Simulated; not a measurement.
A relaxed cell of Y2AlN3 is given with its symmetry left out. The cell was found from a structure generator's guess, not taken from experiment.

All numbers below come from an electronic-structure code, DFT PBE, scalar-relativistic, plane waves, PAW. Cutoff 420 eV, Γ-centred mesh, Gaussian smearing, no spin polarisation.

```
CELL_PARAMETERS angstrom
3.63568 0.00000 0.00000
-1.81784 3.14860 0.00000
0.00000 0.00000 16.53625
ATOMIC_POSITIONS crystal
Y 0.33333 0.66667 0.33719
Y 0.33333 0.66667 0.65272
Y 0.66667 0.33333 0.15272
Y 0.66667 0.33333 0.83719
Al 0.33333 0.66667 0.00356
Al 0.66667 0.33333 0.50356
N 0.33333 0.66667 0.11567
N 0.33333 0.66667 0.47788
N 0.33333 0.66667 0.79298
N 0.66667 0.33333 0.29298
N 0.66667 0.33333 0.61567
N 0.66667 0.33333 0.97788
```

Energies over the elements count from the elements' standard structures at the same level (N₂ as a molecule), with no fitted energy shifts.

(1) Find its symmetry and describe it.

(2) What is its formation energy per atom?

(3) Is it a metal?

## Answers

(1) P6_3mc (No. 186), with Y and Al ordered on wurtzite sites. Conventional cell: a = 3.636 Å, c = 16.536 Å. Around Y on its first site lie 4 N at 2.22–2.33 Å; Y on its second site is surrounded by 3 N at 2.19 Å, 1 N at 2.32 Å, 1 N at 2.89 Å and 3 Al at 3.24 Å; Al is surrounded by 1 N at 1.85 Å, 3 N at 2.14 Å and 3 Y at 3.24 Å; N on its first site is surrounded by 1 Al at 1.85 Å and 3 Y at 2.19 Å; 2 more sites not described.

(2) −1.272 eV/atom.

(3) No, the gap on the 12×12×2 mesh is 1.73 eV.

The last run used a 12×12×2 mesh (in the run's order of axes) for its 12-atom cell and Gaussian smearing of 0.02 eV. Kohn–Sham gaps at this level usually fall short of measured ones. Symmetry constrained the relaxation, so the result can be a saddle point. Another cell of Y2AlN3 relaxed alike, in P-3m1, lies 61 meV/atom lower, so this cell isn't the stable form at this level.

Wall-clock times, where recorded: PBE single point (12 atoms), 2.5 s; PBE cell relaxation (3 runs, 6 to 12 atoms), 19 to 46 s each. They ran on one thread of Intel Xeon 6975P-C (Granite Rapids). Launch command: `dft run input.yaml --threads 1 --pin off --max-ram 2560MiB --backend cpu --events-out ev --progress --plain --runs-dir out`. This isn't a like-for-like benchmark. The hosts were shared, so the times are rough. The program was a development build.
